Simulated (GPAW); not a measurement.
Write an ASE script for GPAW 26.7.0 that does the following.

```yaml
Task: optical spectrum
Functional: PBE
Potentials_or_basis: GPAW PAW data sets (gpaw-data 1.2.1)
Cutoff: 500 eV
Basis: pw
k_mesh: 8 × 8 × 5
Occupations: fermi-dirac, width 0.05 eV
Spin: no spin polarisation
Eta: 0.1 eV
Response_ecut: 50 eV
Scissors: 0 eV
Kernel: RPA
Maxiter: 150
Response_k_mesh: 20 × 20 × 11
Domega0: 0.05 eV
Omega2: 10 eV
Response_bands: 34
Directions: "[\"x\", \"z\"]"
Intraband: yes
```

PdAu:

```
CELL_PARAMETERS angstrom
3.11095 0.00000 0.00000
-1.55548 2.69416 0.00000
0.00000 0.00000 4.66475
ATOMIC_POSITIONS crystal
Pd 0.00000 0.00000 0.50000
Au 0.66667 0.33333 0.00000
```

The cell was built by a generator and needn't be a form met in nature.

One way to write it, as run:

run.py

```python
from ase import Atoms
from ase.dft.bandgap import bandgap
from ase.io import write
from gpaw import GPAW, PW
from gpaw.response.df import DielectricFunction

atoms = Atoms(['Pd', 'Au'],
              cell=[[3.1109533868, 0.0, 0.0],
                    [-1.5554766934, 2.694164663, 0.0],
                    [0.0, 0.0, 4.6647454454]],
              scaled_positions=[[0.0, 0.0, 0.5],
                                [0.6666666667, 0.3333333333, 0.0]],
              pbc=True)

calc = GPAW(mode=PW(500),
            xc='PBE',
            kpts={'size': (8, 8, 5), 'gamma': True},
            occupations={'name': 'fermi-dirac', 'width': 0.05},
            nbands=26,
            convergence={'density': 1e-06},
            maxiter=150,
            txt='gpaw.txt')
atoms.calc = calc
energy = atoms.get_potential_energy()
calc.write('gs.gpw')
write('result.traj', atoms)
print(f'Energy: {energy:.6f} eV')
print('Fermi level:', round(calc.get_fermi_level(), 4), 'eV')
print(f'Gap: {bandgap(calc)[0]:.4f} eV, direct: {bandgap(calc, direct=True)[0]:.4f} eV')

dense = calc.fixed_density(kpts={'size': (20, 20, 11), 'gamma': True},
                           nbands=40, convergence={'bands': 34, 'eigenstates': 1e-7},
                           update_fermi_level=True, txt='dense.txt')
dense.write('dense.gpw', mode='all')

df = DielectricFunction('dense.gpw', frequencies={'type': 'nonlinear', 'domega0': 0.05, 'omega2': 10},
                        eta=0.1, ecut=50, nbands=34, rate='eta', txt='df.txt')
for direction in ['x', 'z']:
    df.get_dielectric_function(xc='RPA', direction=direction, filename=f'df_{direction}.csv')
```

Potentials or basis: GPAW PAW data sets (gpaw-data 1.2.1), pw.

The run is started by

```bash
$ OMP_NUM_THREADS=1 python run.py
```

Results of the run:

```yaml
Band_gap_on_the_k_mesh: none (metal or under the smearing width)
```

Caveat: the intraband term hangs on this k mesh; the long-wavelength limit can be off by several per cent where d states take part; independent-particle spectra lack excitons.

Run time: 8.3 min on 1 thread of Arm Neoverse V1 (shared host), peak memory 0.57 GiB.
